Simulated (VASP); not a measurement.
YPt:

```xyz
2
Lattice="-1.9129 1.9129 2.6730 1.9129 -1.9129 2.6730 1.9129 1.9129 -2.6730" Properties=species:S:1:pos:R:3 pbc="T T T"
Y     0.0000    0.0000    2.6730
Pt    0.0000    0.0000    0.0000
```

The cell was built by a generator and needn't be a form met in nature.

- Program: VASP 6.6.1
- Task: relaxation of cell and atoms
- Functional: revPBE
- Potentials or basis: VASP PAW PBE potentials, release 64 (Y_sv, Pt)
- Cutoff: 600 eV
- k mesh: 10 × 10 × 10
- Occupations: gaussian, width 0.1 eV
- Spin: no spin polarisation

At the start: pressure 29.9 GPa; volume 19.56 Å³/atom.

**Question.** Where does the relaxation end?

**Answer.** Over 7 steps the energy falls by 374.8 meV/atom and the volume is 24.44 Å³/atom (+24.9 %); space group Fm-3m (No. 225, to 0.05 Å).

Step by step:
```tsv
step	energy change (eV)	largest force (eV/Å)	pressure (GPa)	volume (Å³)
1	0.0000	0.0000	29.93	39.12
2	-0.4536	0.0000	16.37	42.31
3	-0.7372	0.0000	2.71	47.39
4	-0.7491	0.0000	0.37	48.63
5	-0.7494	0.0000	0.00	48.84
6	-0.7495	0.0000	-0.02	48.86
7	-0.7495	0.0000	-0.05	48.87
```

Final structure:
```
CELL_PARAMETERS angstrom
-2.05233 2.05233 2.90086
2.05233 -2.05233 2.90086
2.05233 2.05233 -2.90086
ATOMIC_POSITIONS crystal
Y 0.50000 0.50000 0.00000
Pt 0.00000 0.00000 0.00000
```

Caveat: the volume moved by over 15 % at a fixed basis, so the end points are rough; the PAW data sets were made with another functional, which shifts forces and pressure a little.

Cost: the revPBE cell relaxation behind this (2 atoms in its input) took 6.1 min on one MPI rank of Intel Xeon 6975P-C (Granite Rapids). The host was shared with other jobs, which can slow a run.
